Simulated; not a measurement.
# AlCr2: scans of the energy surface

Computed with an electronic-structure code (DFT PBE, scalar-relativistic, plane waves, PAW, unless a step's input says otherwise).

## (1) The system as given

Symmetry: I4/mmm, No. 139, tetragonal system. Conventional cell: a = 2.955 Å, b = 2.955 Å, c = 8.651 Å, α = 90.00°, β = 90.00°, γ = 90.00°. Al (site symmetry 4/mmm) has 10 Cr at 2.63 to 2.73 Å and 4 Al at 2.96 Å as nearest neighbours. Cr (site symmetry 4mm) has 4 Cr at 2.38 Å and 5 Al at 2.63 to 2.73 Å as nearest neighbours.

Coordinates:

```
Al Cr
1.0
    -1.47762    1.47762    4.32531
     1.47762   -1.47762    4.32531
     1.47762    1.47762   -4.32531
Al Cr
1 2
Direct
  0.00000 0.00000 0.00000
  0.31550 0.31550 0.00000
  0.68450 0.68450 0.00000
```

It goes back to a database entry, which need not be the stable form.

It is the result of an earlier relaxation at this level (volume 12.59 Å³/atom; gap on the mesh: none (metal)).

## (2) The reference: the undisturbed cell on the scan's mesh

input.yaml

```yaml
crystal:
  lattice:
    - [-1.4776213167, 1.4776213167, 4.3253112075]
    - [1.4776213167, -1.4776213167, 4.3253112075]
    - [1.4776213167, 1.4776213167, -4.3253112075]
  atoms:
    - { symbol: Al, position: [0.0, 0.0, 0.0] }
    - { symbol: Cr, position: [0.3154958517, 0.3154958517, 0.0] }
    - { symbol: Cr, position: [0.6845041483, 0.6845041483, 0.0] }
basis:
  ecutwfc: 420
kpoints:
  mp_grid: { grid: [24, 24, 24] }
hamiltonian:
  xc: pbe
scf:
  occupations: { method: gaussian, width: 0.15 }
output:
  forces: true
  stress: true
  eigenvalues: true
```

On the command line:

```bash
dft run input.yaml --threads 1 --pin off --max-ram 2560MiB --backend cpu --events-out ev --progress --plain --runs-dir out
```

**Question.** How long does this run take on 1 thread of Arm Neoverse V2, shared host, and how much memory does it need?

About 26 s, with a peak of 0.85 GiB.
